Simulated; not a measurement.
The calculation used an electronic-structure code, DFT PBE, scalar-relativistic, plane waves, PAW, and for the lanthanide a 4f-in-core norm-conserving potential. All cells share a 690 eV cutoff and Γ-centred k meshes spaced at most about 0.3 Å⁻¹ (about 0.25 or finer for metals, 2π included). No spin polarisation.

Temperature and zero-point effects are left out.

Two relaxed structures of Sr4TmSi:

A. Space group P4/mmm (No. 123), tetragonal, a = 5.351 Å, c = 9.449 Å. Sr is surrounded by 2 Si at 3.28 Å, 5 Sr at 3.78–3.79 Å and 2 Tm at 3.90 Å; Tm has 8 Sr at 3.90 Å; around Si lie 8 Sr at 3.28 Å.

B. Space group Cmmm (No. 65), orthorhombic, a = 11.829 Å, b = 12.582 Å, c = 3.912 Å. Around Sr on a site of symmetry 2mm lie 2 Si at 3.09 Å, 1 Tm at 3.52 Å and 2 Sr at 3.91 Å; around Sr on a site of symmetry m2m lie 1 Si at 3.13 Å, 2 Tm at 3.72 Å and 2 Sr at 3.91 Å; Tm is surrounded by 6 Sr at 3.52–3.72 Å and 2 Tm at 3.91 Å; Si is surrounded by 6 Sr at 3.09–3.13 Å and 2 Si at 3.91 Å.

Question: Which is lower in energy, and by how much?

Answer: A is lower, by 11 meV/atom. A has space group P4/mmm (No. 123), 45.1 Å³/atom and no gap on its mesh; B has space group Cmmm (No. 65), 48.5 Å³/atom and no gap. Counting Sr or Tm atoms around Si (for each partner element, those within 1.25 times its shortest distance or 1.15 times the sum of covalent radii, where it is the nearest in units of that sum or under 1.3), A has Si 8 and B has Si 6. The denser one is the lower, and pressure would at first widen the difference. Even the lower one lies +0.25 eV/atom against the reference forms of the elements (uncorrected), so neither is stable at this level. Both come from invented guesses. The lowest form computed isn't among them: it has space group R-3m (No. 166), 41.9 Å³/atom and lies 77 meV/atom below the best shown.

The k mesh leaves some 4 meV/atom of noise in the energy of each metallic cell. Cells relaxed within their symmetry can be saddle points. Some types were kept out of the candidates beforehand, so the set may lack a known form.

The lanthanide is trivalent by construction, without f bands, f moments or other valences.
